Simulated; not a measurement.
input.yaml:

```yaml
crystal:
  lattice:
    - [-2.0597238574, 2.0597238574, 5.0881639651]
    - [2.0597238574, -2.0597238574, 5.0881639651]
    - [2.0597238574, 2.0597238574, -5.0881639651]
  atoms:
    - { symbol: Th, position: [0.0, 0.0, 0.0] }
    - { symbol: Rh, position: [0.75, 0.25, 0.5] }
    - { symbol: Rh, position: [0.25, 0.75, 0.5] }
    - { symbol: Si, position: [0.3787171727, 0.3787171727, 0.0] }
    - { symbol: Si, position: [0.6212828273, 0.6212828273, 0.0] }
basis:
  ecutwfc: 420
  ecutrho_ratio: 4
kpoints:
  mp_grid: { grid: [10, 10, 10] }
hamiltonian:
  xc: pbe
scf:
  occupations: { method: gaussian, width: 0.05 }
output:
  forces: true
  stress: true
  eigenvalues: true
relax:
  f_tol: 0.01
  max_steps: 40
  cell: { stress_tol: 0.1, fix: [volume] }
```

Launched as:
```sh
dft run input.yaml --threads 4 --pin off --max-ram 8192MiB --backend cpu --events-out ev --progress --plain --runs-dir out
```

The start was a prototype's sites filled with these elements; the Crystallography Open Database holds the compound in this structure.

Problem. Predict the main results.

Solution. Energy lowered by 0.0 meV/atom, pressure -0.4 GPa, gap on the mesh zero (metallic) (PBE, scalar-relativistic).

The output:

```
Pseudopotentials: kind: paw
Pseudopotential: Th, paw, valence charge 12, recommended cutoff 420 eV (normal), Th.paw
Pseudopotential: Rh, paw, valence charge 17, recommended cutoff 420 eV (normal), Rh.paw
Pseudopotential: Si, paw, valence charge 4, recommended cutoff 420 eV (normal), Si.paw
Crystal: 5 atoms, lattice volume = 86.345 Å³
Basis set: ecut = 420 eV, 1677 PW (Γ), FFT grids on a1+a3, a2+a3, a3, exchange–correlation on 60×60×80 points (8 copies of the dense FFT grid, shifted against one another)
Bands: 33, of which v1, the nominal top of the filled ones, is band 27 counted from 1 (26 counted from 0)
Symmetry: 16 space group operations
Space group: I4/mmm (ITA 139), of the structure as read, at distance tolerance 4.4e-5 Å
k-points: 102 of 1000
Initial density: superposition of atomic densities (neutral atoms: chi_scale 0, normalization atom), corrected by the library's trained network
Initial wavefunctions: pseudopotential atomic-orbital guess
Functional: x = pbe(κ = 0.804, μ = 0.21951), c = pbe(β = 0.06672)
```

SCF trace (energy estimate counted from the last row; the run made several SCF loops, for ionic steps, more bands or searches for a lower state, numbered loop.iteration):
```
iteration   ΔE (eV)  density residual (eV)
      1.1   3.9e-04                9.18e-3
      1.2  -3.2e-04                1.98e-3
      1.3  -9.1e-05                3.99e-4
      1.4   7.0e-06                3.29e-5
      1.5   2.0e-05                3.26e-6
      1.6   2.0e-05                5.86e-8
      2.1  -3.0e-06                1.57e-5
      2.2     0.000                3.48e-6
      2.3   3.0e-06                4.47e-7
      2.4   3.0e-06                2.55e-8
      2.5   3.0e-06                1.50e-9
      2.6   3.0e-06               1.11e-10
      3.1  -8.0e-06                1.84e-9
      3.2     0.000               9.09e-10
      3.3     0.000               2.95e-10
      3.4     0.000               1.35e-11
      3.5     0.000               9.35e-13
      3.6     0.000               2.18e-13
      3.7     0.000               5.19e-14
      3.8     0.000               4.94e-14
```

```
SCF converged after 8 iterations
Free energy (F): -27316.528996 eV
E sigma→0 (E₀):  -27316.527166 eV
Entropy (-TS):   -0.003660 eV (-0.732 meV/atom)
Fermi energy:    16.459127 eV
--- Forces (eV/Å), atoms counted from 1 ---
  atom   1  Th     0.00000000     0.00000000     0.00000000
  atom   2  Rh     0.00000000     0.00000000     0.00000000
  atom   3  Rh     0.00000000     0.00000000     0.00000000
  atom   4  Si     0.00000000     0.00000000     0.00156734
  atom   5  Si     0.00000000     0.00000000    -0.00156734
--- Stress (GPa, compression-positive) ---
       -0.451379       0.000000       0.000000
        0.000000      -0.451379       0.000000
        0.000000       0.000000      -0.404086
  P = ⅓ Tr σ = -0.4356 GPa (-4.356 kbar)
--- Relaxed structure (2 steps of the walk, 2 accepted, 1 SCFs on fresh bases) ---
  F+E_penalty+E_count = -27316.52899608 eV   max|allowed force component| = 1.567e-3 eV/Å   (the final SCF, on the basis selected at the relaxed cell)
  cell:  # Å, volume = 86.3454 Å³
    - [-2.06042, 2.06042, 5.08471]
    - [2.06042, -2.06042, 5.08471]
    - [2.06042, 2.06042, -5.08471]
  atoms:
    - { symbol: Th, position: [0.00000, 0.00000, 0.00000] }
    - { symbol: Rh, position: [0.75, 0.25, 0.5] }
    - { symbol: Rh, position: [0.25, 0.75, 0.5] }
    - { symbol: Si, position: [0.37863, 0.37863, 0.00000] }
    - { symbol: Si, position: [0.62137, 0.62137, 0.00000] }
```

Cost: 17 s on 4 threads of Arm Neoverse V1, with other jobs on the host, peak memory 0.59 GiB.

For elements this heavy, spin–orbit coupling would shift levels and gaps; it isn't included here.
